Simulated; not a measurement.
Theory: DFT PBE, scalar-relativistic, plane waves, PAW. Settings: cutoff 420 eV, Γ-centred meshes spaced at most about 0.3 Å⁻¹, and about 0.25 Å⁻¹ or finer for metals (2π included), Gaussian smearing. No spin polarisation in the final relaxations.

These are static total energies at zero pressure.

Two forms of MgCd2Te3 were relaxed alike.

A.

```xyz
12
Lattice="3.7446 2.1620 7.0083 -3.7446 2.1620 7.0083 0.0000 -4.3239 7.0083" Properties=species:S:1:pos:R:3 pbc="T T T"
Mg    0.0000    0.0000   10.5125
Mg    0.0000    0.0000    0.0000
Cd    0.0000    0.0000    3.5648
Cd    0.0000    0.0000   17.4602
Cd    0.0000    0.0000    6.9477
Cd    0.0000    0.0000   14.0774
Te   -1.2821    2.1034    8.7604
Te   -1.1805   -2.1620    8.7604
Te    2.4626    0.0586    8.7604
Te    1.1805    2.1620   12.2646
Te    1.2821   -2.1034   12.2646
Te   -2.4626   -0.0586   12.2646
```

B.

```xyz
6
Lattice="4.6589 0.0000 0.0000 -2.3295 4.0347 0.0000 0.0000 0.0000 11.3788" Properties=species:S:1:pos:R:3 pbc="T T T"
Mg    0.0000    2.6898    7.6055
Cd    0.0000    0.0000   11.3529
Cd    2.3295    1.3449    3.8079
Te    0.0000    0.0000    8.4844
Te    0.0000    2.6898    4.7838
Te    2.3295    1.3449    0.9468
```

Task: Which would you expect to be lower, and how large is the difference?

Result: B is lower, by 160 meV/atom. A has Mg and Cd ordered on nickel arsenide sites, space group R-3c (No. 167), 28.4 Å³/atom and no gap on its mesh; B has Mg and Cd ordered on zinc blende sites, space group P3m1 (No. 156), 35.6 Å³/atom and a gap of 0.99 eV. Counting Te atoms around Cd and Mg (those within 1.25 times the shortest such distance or 1.15 times the sum of covalent radii, 1.27 where that leaves under three), A has Mg 6, Cd 6 and B has Mg 4, Cd 4. The lower one is the more open, so pressure narrows the difference. Both come from invented guesses.

Spin–orbit coupling, which can matter for Te, is left out. Kohn–Sham gaps at this level usually fall short of measured ones. The missing spin–orbit coupling can work the other way here. The zero gap of R-3c may come from the functional, which often closes small gaps, or the cell may be a true semimetal. With atoms moved at random, P3m1 came back. Other cells relaxed within their symmetry can be saddle points.

Time and hardware: of two of the runs behind this (PBE cell relaxation; inputs of 6 to 12 atoms), the shorter took 3 min of wall time and the longer 13 min, on one thread of Intel Xeon at 2.5 GHz (Skylake/Cascade Lake). Launch command: `dft run input.yaml --threads 1 --pin off --max-ram 2560MiB --backend cpu --events-out ev --progress --plain --runs-dir out`. The hosts were shared with other jobs. The program was a development build.
